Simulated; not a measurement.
**Phonon spectrum of WF$_{6}$**

The calculation used an electronic-structure code, DFT PBE, scalar-relativistic, plane waves, PAW. Settings: 420 eV plane-wave cutoff, Γ-centred 6×6×4 mesh, fixed occupations. No spin polarisation. Phonons by linear response, acoustic sum rule imposed.

Equilibrium structure at this level:
```
CELL_PARAMETERS angstrom
5.61569 0.00000 0.00000
-2.80785 4.86333 0.00000
0.00000 0.00000 10.09491
ATOMIC_POSITIONS crystal
W 0.33333 0.66667 0.25000
W 0.66667 0.33333 0.75000
F 0.33362 0.93667 0.35598
F 0.06333 0.66638 0.14402
F 0.60305 0.93667 0.14402
F 0.06333 0.39695 0.35598
F 0.60305 0.66638 0.35598
F 0.33362 0.39695 0.14402
F 0.93667 0.60305 0.64402
F 0.66638 0.60305 0.85598
F 0.39695 0.33362 0.64402
F 0.93667 0.33362 0.85598
F 0.66638 0.06333 0.64402
F 0.39695 0.06333 0.85598
```

The cell was found from a proposed guess, not taken from experiment. Spin–orbit coupling is left out, which matters for heavy elements. Modes under 40 cm⁻¹ are poorly fixed. No dispersion correction is applied, so modes and constants that involve weak contacts between layers, chains or molecules come out too soft.

Force constants from linear response on a 2×2×1 q mesh.

Path: Γ–M–K–Γ–A–L–H–A | L–M | H–K–H2. Only the points of the 2×2×1 mesh were computed; the rest is interpolation, which is rough on so few points. On the mesh no mode is imaginary. Distance along the path (Å⁻¹), then the branches (cm⁻¹, negative for imaginary; the LO field is included):
```
0.000  0 0 0 8 8 20 28 28 28 33 34 34 127 127 130 130 135 136 226 227 227 227 244 246 298 298 298 298 300 300 642 642 644 644 653 656 656 660 708 710 727 727
0.162  -14 -11 -3 14 15 19 27 28 29 32 33 34 127 128 131 131 135 136 226 227 228 230 243 246 298 298 298 298 300 300 642 642 643 644 653 658 659 661 705 706 727 727
0.323  -18 -5 3 15 17 18 24 25 29 30 31 33 128 129 131 132 133 134 227 229 229 236 241 246 297 297 297 299 299 299 642 642 644 645 655 658 662 671 693 704 726 728
0.484  -13 9 15 15 17 19 21 22 26 28 29 32 128 130 131 132 132 133 228 230 231 238 241 246 296 297 297 298 299 300 642 643 645 647 657 660 665 680 681 701 726 728
0.646  11 12 13 15 17 19 19 21 24 25 30 30 128 130 130 132 132 134 228 231 233 236 243 245 296 296 297 298 300 300 642 643 645 647 657 663 666 673 685 699 727 727
0.739  5 12 13 15 17 20 20 22 24 25 29 30 128 130 130 132 132 134 229 231 233 236 243 245 296 297 297 298 299 299 642 643 644 647 659 663 668 672 684 698 727 727
0.833  -12 11 14 15 17 20 20 23 24 26 28 30 129 130 130 132 132 134 231 233 233 236 241 243 296 297 297 298 299 299 641 642 643 647 663 664 671 672 683 695 727 727
0.926  -17 12 15 17 17 18 20 24 25 27 27 30 129 130 130 132 132 134 232 235 235 236 239 241 296 297 298 298 299 299 641 642 642 647 664 668 669 677 681 691 727 727
1.019  -18 14 14 17 17 19 19 24 25 27 27 30 129 130 130 132 132 134 234 234 236 238 238 239 297 297 298 298 298 298 641 642 642 647 666 666 670 680 680 688 727 727
1.205  -15 14 14 15 17 19 19 22 25 26 29 31 129 130 130 132 133 133 231 232 234 237 239 243 296 297 298 298 298 299 640 642 644 647 661 665 672 675 680 695 727 728
1.392  -16 -5 8 16 16 18 23 23 29 29 32 32 128 130 132 132 133 133 229 229 230 237 240 246 297 298 298 298 299 299 640 642 645 645 658 659 664 674 689 702 726 728
1.578  -14 -13 -2 15 16 18 26 27 29 32 33 33 127 128 131 131 134 135 227 227 228 231 243 246 298 298 298 298 299 300 642 642 643 644 654 658 659 662 704 706 727 727
1.765  0 0 0 8 8 20 28 28 28 33 34 34 127 127 130 130 135 136 226 227 227 227 244 246 298 298 298 298 300 300 642 642 644 644 653 656 656 660 708 710 727 727
1.804  1 1 2 8 8 20 28 28 28 33 34 34 127 127 130 130 135 136 226 226 227 227 244 245 298 298 298 298 300 300 642 642 644 644 653 653 656 656 710 710 727 727
1.881  2 2 6 8 8 19 28 28 28 33 33 33 127 127 130 130 135 136 226 226 227 227 244 245 298 298 298 298 300 300 642 642 643 643 653 653 656 656 710 710 727 727
1.959  4 4 7 7 10 18 29 29 29 32 33 33 128 128 130 130 136 136 226 226 227 227 244 244 298 298 298 298 300 300 642 642 643 643 653 653 655 655 710 710 727 727
2.037  5 5 6 6 13 16 30 30 30 31 32 32 128 128 129 129 136 136 227 227 227 227 244 244 298 298 298 298 300 300 643 643 643 643 654 654 655 655 710 710 727 727
2.157  -12 -12 8 8 19 19 30 30 30 30 31 31 129 129 129 129 136 136 227 227 227 227 244 244 298 298 298 298 300 300 643 643 643 643 655 655 656 656 708 708 727 727
2.318  -21 -21 6 6 24 24 28 28 30 30 33 33 129 129 130 130 134 134 228 228 231 231 244 244 298 298 298 298 299 299 642 642 644 644 657 657 663 663 700 700 727 727
2.480  -23 -23 7 7 23 23 25 25 29 29 34 34 130 130 131 131 132 132 229 229 233 233 245 245 296 296 298 298 299 299 642 642 646 646 660 660 666 666 694 694 727 727
2.641  -22 -22 12 12 20 20 21 21 30 30 34 34 130 130 131 131 132 132 230 230 234 234 245 245 296 296 298 298 300 300 643 643 648 648 662 662 664 664 694 694 727 727
2.769  -22 -21 12 13 19 20 20 21 29 30 34 34 130 130 131 131 132 132 230 230 234 234 245 245 296 296 298 298 299 300 642 643 648 648 662 662 664 664 694 694 727 727
2.862  -21 -19 10 14 18 20 20 22 28 30 33 34 130 130 131 131 132 132 231 232 234 234 244 244 296 296 298 298 299 299 642 643 647 648 661 662 667 669 692 692 727 727
2.955  -19 -17 7 15 18 19 21 23 27 30 32 32 130 130 131 131 132 132 232 234 234 235 242 242 296 296 298 298 299 299 642 643 646 646 661 661 672 674 688 689 727 727
3.048  -16 -15 -4 16 17 17 24 25 26 30 30 30 130 130 132 132 132 132 233 234 236 237 239 240 296 296 298 298 299 299 643 643 644 645 661 661 678 679 684 684 727 727
3.188  -18 -15 3 14 18 18 22 26 26 30 31 31 130 130 131 131 132 132 233 234 235 236 240 241 296 297 298 298 299 299 642 643 644 646 661 661 675 677 686 686 727 727
3.375  -23 -20 -11 12 21 23 23 27 28 31 33 33 130 130 131 131 132 132 231 231 232 234 243 244 296 297 298 298 298 299 641 642 644 648 663 663 667 668 690 693 727 727
3.561  -23 -20 -15 16 23 25 27 29 30 31 32 33 129 129 130 130 134 134 228 228 230 232 244 245 297 298 298 298 299 299 642 642 643 646 658 659 664 664 696 699 727 727
3.748  -14 -9 -8 12 18 20 30 30 30 31 31 32 129 129 129 129 136 136 227 227 228 228 244 244 298 298 298 298 300 300 643 643 643 643 655 655 656 656 708 708 727 727
3.841  -22 -22 13 13 19 19 20 20 30 30 34 34 130 130 131 131 132 132 230 230 234 234 245 245 296 296 298 298 300 300 643 643 648 648 662 662 663 663 694 694 727 727
3.919  -20 -20 13 13 17 20 21 22 29 30 34 34 130 130 131 131 132 133 229 230 233 235 245 245 296 296 297 298 300 300 642 643 646 649 660 662 664 666 691 696 727 727
3.997  -16 -15 13 13 15 20 22 23 27 29 31 32 129 130 130 132 132 133 229 231 233 236 244 245 296 296 297 298 300 300 642 644 645 649 659 662 665 670 688 698 727 727
4.074  -6 5 12 14 14 20 23 24 24 26 30 30 128 130 130 132 132 133 228 231 233 236 243 245 296 297 297 298 300 300 642 644 645 648 658 662 666 672 686 699 727 727
4.152  11 12 13 15 17 19 19 21 24 25 30 30 128 130 130 132 132 134 228 231 233 236 243 245 296 296 297 298 300 300 642 643 645 647 657 663 666 673 685 699 727 727
4.191  -14 -14 8 15 16 16 24 25 25 29 29 31 130 130 131 132 132 132 233 233 237 238 239 239 296 296 298 298 299 299 642 644 644 644 661 661 679 681 683 683 727 727
4.269  -10 -10 7 16 16 17 22 26 26 27 27 31 130 130 130 132 132 133 233 233 237 238 239 239 296 296 298 298 299 299 641 643 643 645 662 662 676 682 682 684 727 727
4.347  -11 8 8 16 16 22 23 23 23 27 27 30 130 130 130 132 132 134 233 233 237 238 238 238 296 296 298 298 299 299 641 642 642 646 664 664 672 681 681 687 727 727
4.424  -17 15 15 16 16 19 19 24 24 27 27 30 129 130 130 132 132 134 234 234 236 238 238 239 297 297 298 298 299 299 641 642 642 647 666 666 670 680 680 688 727 727
4.502  -19 10 10 17 17 20 20 25 25 27 27 30 129 130 130 132 132 134 234 234 236 238 238 239 297 297 298 298 298 298 641 642 642 647 666 666 670 680 680 688 727 727
4.580  -19 -8 -8 18 18 23 23 23 27 28 28 29 130 130 130 132 132 134 234 234 236 238 238 239 297 297 298 298 298 298 641 642 642 646 665 665 671 680 680 688 727 727
4.658  -17 -14 -14 18 18 21 24 24 28 29 30 30 130 130 130 132 132 133 234 234 236 238 238 239 297 297 298 298 298 298 642 644 644 645 663 663 674 682 682 685 727 727
4.736  -15 -15 -11 17 17 19 25 25 26 30 30 30 130 130 131 132 132 132 233 233 236 239 239 239 296 296 298 298 299 299 643 644 644 644 661 661 677 682 682 682 727 727
```

Cost: the PBE phonon run behind this took 12 min of wall time on 3 threads of Intel Xeon 6975P-C (Granite Rapids), with a peak memory of 4.9 GiB. The command was `dft run input.yaml --threads 3 --pin off --max-ram 7680MiB --backend cpu --events-out ev --progress --plain --runs-dir out`. The host was shared, and the program was a development build.
